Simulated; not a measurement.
The calculation used an electronic-structure code, DFT PBE, scalar-relativistic, plane waves, PAW. Settings: cutoff 420 eV, Γ-centred meshes spaced at most about 0.3 Å⁻¹, and about 0.25 Å⁻¹ or finer for metals (2π included), Gaussian smearing. No spin polarisation.

Each guess is relaxed in cell and atoms at zero pressure, on a coarse mesh first where it starts far from rest and then on a converged one. The steps can't lower the symmetry of the start, but it can rise. Energies are static (0 K, no zero-point motion).

Two unrelaxed guesses for Zn2S:

A.

```cif
data_structure
_symmetry_space_group_name_H-M 'Fd-3m:1'
_symmetry_Int_Tables_number 227
_cell_length_a 7.3032
_cell_length_b 7.3032
_cell_length_c 7.3032
_cell_angle_alpha 90.000
_cell_angle_beta 90.000
_cell_angle_gamma 90.000
_cell_volume 389.53
loop_
_atom_site_label
_atom_site_type_symbol
_atom_site_symmetry_multiplicity
_atom_site_Wyckoff_symbol
_atom_site_fract_x
_atom_site_fract_y
_atom_site_fract_z
_atom_site_occupancy
Zn1 Zn 16 c 0.12500 0.12500 0.12500 1
S1 S 8 b 0.00000 0.00000 0.50000 1
```

B.

```cif
data_structure
_symmetry_space_group_name_H-M 'P4/nmm:1'
_symmetry_Int_Tables_number 129
_cell_length_a 3.9537
_cell_length_b 3.9537
_cell_length_c 5.8939
_cell_angle_alpha 90.000
_cell_angle_beta 90.000
_cell_angle_gamma 90.000
_cell_volume 92.13
loop_
_atom_site_label
_atom_site_type_symbol
_atom_site_symmetry_multiplicity
_atom_site_Wyckoff_symbol
_atom_site_fract_x
_atom_site_fract_y
_atom_site_fract_z
_atom_site_occupancy
Zn1 Zn 2 a 0.00000 0.00000 0.00000 1
Zn2 Zn 2 c 0.50000 0.00000 0.26214 1
S1 S 2 c 0.50000 0.00000 0.70192 1
```

Task: Do they relax into the same structure? If not, which is lower?

Result: No. B ends lower, by 0.43 eV/atom. A: Fd-3m at 16.2 Å³/atom → Fd-3m at 16.5 Å³/atom; B: P4/nmm at 15.4 Å³/atom → P4/nmm at 18.3 Å³/atom. Counting S atoms around Zn (those within 1.25 times the shortest such distance or 1.15 times the sum of covalent radii, 1.27 where that leaves under three; the shortest distance is added where it exceeds 1.18 times the sum of covalent radii; a slash parts the counts of unlike sites), the end of A has Zn 6 from 3.0 Å and the end of B has Zn 4 from 3.4 Å/5. End of A. Conventional cell: a = 7.340 Å. Around Zn lie 6 Zn at 2.60 Å and 6 S at 3.04 Å; S is surrounded by 12 Zn at 3.04 Å and 4 S at 3.18 Å. End of B. Conventional cell: a = 3.558 Å, c = 8.687 Å. Around Zn on a site of symmetry -4m2 lie 4 Zn at 2.52 Å; Zn on a site of symmetry 4mm has 5 S at 2.49–2.54 Å, 4 Zn at 3.31 Å and 8 Zn at 3.56–3.72 Å; S is surrounded by 5 Zn at 2.49–2.54 Å.

Ends held by symmetry can be saddle points. Neither end is the lowest form computed: that has space group C2 (No. 5) and lies 236 meV/atom below the better end. Weakly bound directions are ill-defined at this level, which has no dispersion term (P4/nmm), and this can change margins and order among such cells. Some candidate types were left out of the draw beforehand, so a known form may be missing.
